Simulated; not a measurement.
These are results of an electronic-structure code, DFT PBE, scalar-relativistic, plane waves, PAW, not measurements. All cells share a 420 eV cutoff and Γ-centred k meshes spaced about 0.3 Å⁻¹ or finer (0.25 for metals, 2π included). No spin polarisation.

All energies are static (0 K, no zero-point motion).

Two forms of Lu3AlN4 were relaxed alike.

A. Space group I4/mmm (No. 139), tetragonal, a = 4.685 Å, c = 9.128 Å. Around Lu on a site of symmetry 4/mmm lie 6 N at 2.34–2.44 Å, 8 Lu at 3.27 Å and 4 Al at 3.31 Å; around Lu on a site of symmetry -4m2 lie 6 N at 2.28–2.35 Å, 4 Al at 3.27 Å and 8 Lu at 3.27–3.31 Å; Al is surrounded by 2 N at 2.13 Å, 4 N at 2.34 Å and 12 Lu at 3.27–3.31 Å; N on a site of symmetry mmm is surrounded by 4 Lu at 2.28–2.34 Å and 2 Al at 2.34 Å; N on a site of symmetry 4mm has 1 Al at 2.13 Å and 5 Lu at 2.35–2.44 Å.

B. Space group P4/mmm (No. 123), tetragonal, a = 3.310 Å, c = 9.167 Å. Around Lu on a site of symmetry 4mm lie 1 N at 2.17 Å, 5 N at 2.34–2.41 Å and 4 Al at 3.19 Å; Lu on a site of symmetry 4/mmm is surrounded by 6 N at 2.34–2.47 Å; around Al lie 2 N at 2.11 Å, 4 N at 2.34 Å and 8 Lu at 3.19 Å; around N on a site of symmetry 4mm lie 1 Al at 2.11 Å and 5 Lu at 2.34–2.47 Å; N on a site of symmetry 4/mmm has 2 Lu at 2.17 Å and 4 Al at 2.34 Å; 1 more site not described.

Question: Which is lower in energy, and by how much?

Answer: B is lower, by 18 meV/atom. A has Lu and Al ordered on rock salt sites, space group I4/mmm (No. 139), 12.5 Å³/atom and a gap of 0.34 eV on its mesh; B has Lu and Al ordered on rock salt sites, space group P4/mmm (No. 123), 12.6 Å³/atom and a gap of 0.09 eV. Both come from trial cells of a structure search, whose lowest cell (R-3m, 12.3 Å³/atom) lies 53 meV/atom below the lower of the two.

Kohn–Sham gaps at this level usually fall short of measured ones. Small gaps are read on the mesh alone, and bands can cross between its points. Cells relaxed within their symmetry can be saddle points. Some structure types and database cells were kept out of the candidates from the start, so a known form may be missing.

Run times: 3 of the runs behind this (PBE cell relaxation; inputs of 8 atoms) took 2 to 7 min of wall time each, on one thread of AMD EPYC 7R43 (Zen 3). Launch command: `dft run input.yaml --threads 1 --pin off --max-ram 2560MiB --backend cpu --events-out ev --progress --plain --runs-dir out`. The hosts were shared with other jobs. The program was a development build.
